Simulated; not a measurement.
The cell is TiSi2N4 as a MoSi2N4-type monolayer; cell and atoms were relaxed with r2SCAN. The sheet's in-plane cell has a = 2.933 Å, b = 2.933 Å (γ = 120.0°), and its outermost atoms lie 6.71 Å apart along the normal. Ti is surrounded by 6 N at 2.03 Å and 6 Ti at 2.93 Å; N is surrounded by 1 Si at 1.74 Å and 3 Ti at 2.03 Å; Si is surrounded by 4 N at 1.74–1.76 Å; N is surrounded by 3 Si at 1.76 Å.

```xyz
7
Lattice="2.9328 0.0000 0.0000 -1.4664 2.5399 0.0000 0.0000 0.0000 37.6528" Properties=species:S:1:pos:R:3 pbc="T T F"
Ti    0.0000    0.0000   13.0000
N     0.0000    1.6933   14.1246
N     1.4664    0.8466   11.8754
Si    0.0000    1.6933   15.8623
Si    1.4664    0.8466   10.1377
N     1.4664    0.8466   16.3542
N     0.0000    1.6933    9.6458
```
The sheet repeats along a and b alone.

The questions ask for values computed with an electronic-structure code on this geometry. Simulation only: spin-unpolarised, and no claim that this is the phase found in nature.

Given (12×12×1 mesh): The PBE gap is indirect, 0.62 eV (Γ to M), below the direct gap of 1.59 eV at M.

Task: Estimate the gap with r2SCAN on 12×12×1.

Result: r2SCAN gives an indirect gap of 0.93 eV, from Γ to M; the least direct gap is 1.95 eV at M. The gap differs by +0.31 eV from PBE's.

Task: Estimate the gap with HSE06 on 6×6×1.

Result: The HSE06 gap is indirect, 1.62 eV (Γ to M), below the direct gap of 2.77 eV at M. The gap differs by +1.00 eV from PBE's.

Task: What do these levels agree on?

Result: r2SCAN covers 31 % of the step from PBE to HSE06, while HSE06 needs about 11 times r2SCAN's rough cost (on a coarser mesh). Among these functionals the gap stays indirect.

The meshes of the hybrids are coarse, so their gaps aren't converged to the digits shown.

Time and hardware: 6 timed runs behind this (inputs of 7 atoms) needed 12 s to 4.1 min of wall time each (median 78 s), on 4 threads of Intel Xeon at 2.5 GHz (Skylake/Cascade Lake). For example: PBE band structure, 12 s; r2SCAN single point, 23 s; PBE relaxation, 64 s; r2SCAN relaxation, 93 s; HSE06 single point, 4.1 min. Launch command: `dft run input.yaml --threads 4 --pin off --max-ram 5529MiB --backend cpu --events-out ev --progress --plain --runs-dir out`. Each time covers all that its run computed. The hosts were shared, and the program was a development build.
